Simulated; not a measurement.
# CdO: the cost of one run

All numbers below are computed with an electronic-structure code (DFT, plane waves, PAW, no spin polarisation).

### 1 The system as given

The cell holds 24 atoms (Cd12O12): a = 5.777 Å, b = 5.777 Å, c = 8.666 Å, α = 90.00°, β = 90.00°, γ = 90.00°.

Its coordinates follow in the input file.

### 2 Run 1: PBEsol

The input, input.yaml:

```yaml
crystal:
  lattice:
    - [5.7771477531, 0.0, 0.0]
    - [0.0, 5.7771477531, 0.0]
    - [0.0, 0.0, 8.6657216297]
  atoms:
    - { symbol: Cd, position: [0.0, 0.0, 0.0] }
    - { symbol: O, position: [0.25, 0.25, 0.1666666667] }
    - { symbol: Cd, position: [0.0, 0.0, 0.3333333333] }
    - { symbol: O, position: [0.25, 0.25, 0.5] }
    - { symbol: Cd, position: [0.0, 0.0, 0.6666666667] }
    - { symbol: O, position: [0.25, 0.25, 0.8333333333] }
    - { symbol: Cd, position: [0.0, 0.5, 0.0] }
    - { symbol: O, position: [0.25, 0.75, 0.1666666667] }
    - { symbol: Cd, position: [0.0, 0.5, 0.3333333333] }
    - { symbol: O, position: [0.25, 0.75, 0.5] }
    - { symbol: Cd, position: [0.0, 0.5, 0.6666666667] }
    - { symbol: O, position: [0.25, 0.75, 0.8333333333] }
    - { symbol: Cd, position: [0.5, 0.0, 0.0] }
    - { symbol: O, position: [0.75, 0.25, 0.1666666667] }
    - { symbol: Cd, position: [0.5, 0.0, 0.3333333333] }
    - { symbol: O, position: [0.75, 0.25, 0.5] }
    - { symbol: Cd, position: [0.5, 0.0, 0.6666666667] }
    - { symbol: O, position: [0.75, 0.25, 0.8333333333] }
    - { symbol: Cd, position: [0.5, 0.5, 0.0] }
    - { symbol: O, position: [0.75, 0.75, 0.1666666667] }
    - { symbol: Cd, position: [0.5, 0.5, 0.3333333333] }
    - { symbol: O, position: [0.75, 0.75, 0.5] }
    - { symbol: Cd, position: [0.5, 0.5, 0.6666666667] }
    - { symbol: O, position: [0.75, 0.75, 0.8333333333] }
kpoints:
  mp_grid: { grid: [2, 2, 2] }
hamiltonian:
  xc: pbesol
scf:
  occupations: { method: fermi_dirac, width: 0.02 }
md:
  ensemble: nvt_langevin
  temperature: 100
  timestep: 3.0
  n_steps: 30
  initial_velocities: maxwell_boltzmann
  seed: 7332
```

Started as:

```
dft run input.yaml --threads 4 --pin off --max-ram 3686MiB --backend cpu --events-out ev --progress --plain --runs-dir out
```

**Question.** How long does this run take on 4 threads of Arm Neoverse N1, shared host, and how much memory does it need?

About 4.5 min, with a peak of 1.5 GiB.
